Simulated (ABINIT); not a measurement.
CrB2:

```xyz
3
Lattice="0.0000 2.4088 2.4088 2.4088 0.0000 2.4088 2.4088 2.4088 0.0000" Properties=species:S:1:pos:R:3 pbc="T T T"
Cr    0.0000    0.0000    0.0000
B     1.2044    1.2044    1.2044
B     3.6132    3.6132    3.6132
```

The cell was built by a generator and needn't be a form met in nature.

| Item | Value |
| --- | --- |
| Program | ABINIT 10.8.3 (patched build) |
| Task | relaxation of cell and atoms |
| Functional | PBEsol |
| Potentials or basis | JTH PAW PBE v2.0 |
| Cutoff | 626 eV |
| k mesh | 8 × 8 × 8 |
| Occupations | fermi-dirac, width 0.05 eV |
| Spin | collinear spin, ferromagnetic start |
| Starting moments | [3.0, 0.0, 0.0] μB |
| Hubbard terms | Cr d U = 5.3 eV |

At the start: pressure 11.6 GPa; volume 9.32 Å³/atom.

Q: Where does the relaxation end?

A: Over 5 steps the energy falls by 21.9 meV/atom and the volume is 9.97 Å³/atom (+7.0 %); space group Fm-3m (No. 225, to 0.05 Å); moment 2.54 μB per cell.

Step by step:
| step | energy change (eV) | largest force (eV/Å) | pressure (GPa) | volume (Å³) |
| --- | --- | --- | --- | --- |
| 1 | 0.0000 | 0.0000 | 11.59 | 27.95 |
| 2 | -0.0515 | 0.0000 | 5.04 | 28.96 |
| 3 | -0.0656 | 0.0000 | 0.50 | 29.80 |
| 4 | -0.0658 | 0.0000 | 0.04 | 29.89 |
| 5 | -0.0658 | 0.0000 | 0.00 | 29.90 |

Final structure:
```
CELL_PARAMETERS angstrom
0.00000 2.46351 2.46351
2.46351 0.00000 2.46351
2.46351 2.46351 0.00000
ATOMIC_POSITIONS crystal
Cr 0.00000 0.00000 0.00000
B 0.25000 0.25000 0.25000
B 0.75000 0.75000 0.75000
```

Caveat: the PAW data sets were made with another functional, which shifts forces and pressure a little; a cell with one magnetic atom can't hold antiferromagnetic order, which such compounds often take; the U is typed as a test and isn't derived for this compound.

Timing: a run of the PBEsol+U cell relaxation behind this (3 atoms in its input) took 6.3 min on one thread of Arm Neoverse V2. Command: `abinit run.abi > log 2>&1`. The host was shared with other jobs, which can slow a run.
